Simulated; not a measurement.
A set of 12 reactions (hydrolysis), with CCSD(T)/CBS values in kJ/mol:

```tsv
reaction	ΔE
`[AlH2][SiH]([SiH3])O[SiH3]` + H₂O → `[OH][AlH2]` + `[SiH3]O[SiH2][SiH3]`	-141.0
`C[C](C)(C)[Ga]([F])[Cl]` + H₂O → `CC(C)(C)O` + `[F][GaH][Cl]`	55.0
`B[Se][SiH2][SiH3]` + H₂O → `O[SiH2][SiH3]` + `B[SeH]`	-12.8
`FB(F)N[SiH3]` + H₂O → `OB(F)F` + `N[SiH3]`	-11.8
`C=[C]([AlH2])[GeH3]` + H₂O → `C=[C](O)[AlH2]` + GeH₄	64.0
`BCSC[SiH3]` + H₂O → `OCSC[SiH3]` + BH₃	88.5
`C[CH2][Ga]([F])[SH]` + H₂O → `[OH][Ga]([F])[SH]` + `CC`	-56.3
`B[Si](F)(F)F` + H₂O → `BO` + `F[SiH](F)F`	-168.1
`[SiH3][Se][GaH][Cl]` + H₂O → `[OH][GaH][Cl]` + `[SiH3][SeH]`	51.0
`NCC1CC1` + H₂O → `OC1CC1` + CH₃NH₂	62.4
`C[S][GeH2][SiH3]` + H₂O → `[OH][GeH2][SiH3]` + CH₃SH	36.3
`C[SiH](N)S` + H₂O → `C[SiH](O)S` + NH₃	-47.6
```

Computed with an electronic-structure code on PBE0-D4/def2-TZVP structures; ΔE is electronic, products minus reactants. CBS: MP2 limit from def2 TZ/QZ plus the TZ coupled-cluster correction, frozen cores. This one scheme is used for every species. Functionals use def2-TZVPP. B3LYP here is the variant with VWN-RPA as its local correlation; programs differ in this. For Ga, Ge, Se outer-core shells are correlated without core-valence functions, which leaves a few kJ/mol of doubt a bond. Scalar relativity is left out up to krypton. One conformer a species, not always the lowest.

(1) Give the mean, mean absolute and largest difference (level minus CCSD(T)/CBS, kJ/mol) for: PBE-D4, B3LYP-D4, ωB97X-V, ωB97M-V, B2PLYP, PBE, HF/def2-TZVPP, MP2/def2-TZVPP, SCS-MP2/def2-TZVPP, CCSD(T)/def2-TZVPP, HF/def2-QZVPP, MP2/def2-QZVPP, HF/CBS(def2), CCSD/CBS(def2). (Best estimate.)

The largest T1 diagnostic in the set is 0.014, for `[OH][Ga]([F])[SH]` (customary mark 0.02).

CCSD(T)/CBS is a level of theory with its own doubt, and the functionals carry their triple-zeta basis error, so these figures describe this set and don't rank the functionals.

Results:

(1) The calculation gave: 
| level | mean | mean absolute | largest |
| --- | --- | --- | --- |
| PBE-D4 | -2.3 | 6.5 | -24.7 |
| B3LYP-D4 | -7.6 | 7.6 | -19.7 |
| ωB97X-V | -9.8 | 9.8 | -20.8 |
| ωB97M-V | -8.3 | 8.3 | -16.5 |
| B2PLYP | -11.7 | 11.7 | -15.7 |
| PBE | -6.9 | 9.5 | -29.4 |
| HF/def2-TZVPP | -20.2 | 20.2 | -41.4 |
| MP2/def2-TZVPP | -2.2 | 4.4 | -11.3 |
| SCS-MP2/def2-TZVPP | -7.8 | 7.8 | -14.4 |
| CCSD(T)/def2-TZVPP | -5.2 | 5.2 | -9.1 |
| HF/def2-QZVPP | -20.7 | 20.7 | -42.5 |
| MP2/def2-QZVPP | 0.6 | 4.5 | -10.7 |
| HF/CBS(def2) | -20.8 | 20.8 | -42.7 |
| CCSD/CBS(def2) | -1.6 | 1.8 | -3.8 |

Wall times of runs on species here (3 to 16 atoms): PBE-D4/def2-TZVPP single point (37 runs), 0.25 to 6.5 s each on 2 to 4 threads, plus one NVIDIA H100 GPU for one of the runs; B97M-V/def2-TZVPP single point (31 runs), 0.55 to 15 s each on 2 to 4 threads, plus one NVIDIA H100 GPU for one of the runs; MP2/def2-QZVPP single point (25 runs), 4.9 to 50 s each on 2 to 4 threads, plus one NVIDIA H100 GPU for 2 of the runs; PBE0-D4/def2-TZVP vibrational analysis (30 runs), 0.8 s to 3.8 min each on 2 to 4 threads, plus one NVIDIA H100 GPU for 2 of the runs. They ran on various AMD EPYC, Arm Neoverse and Intel Xeon processors (where recorded). Some hosts and some GPUs were shared, so the times are rough. The program was a development build.
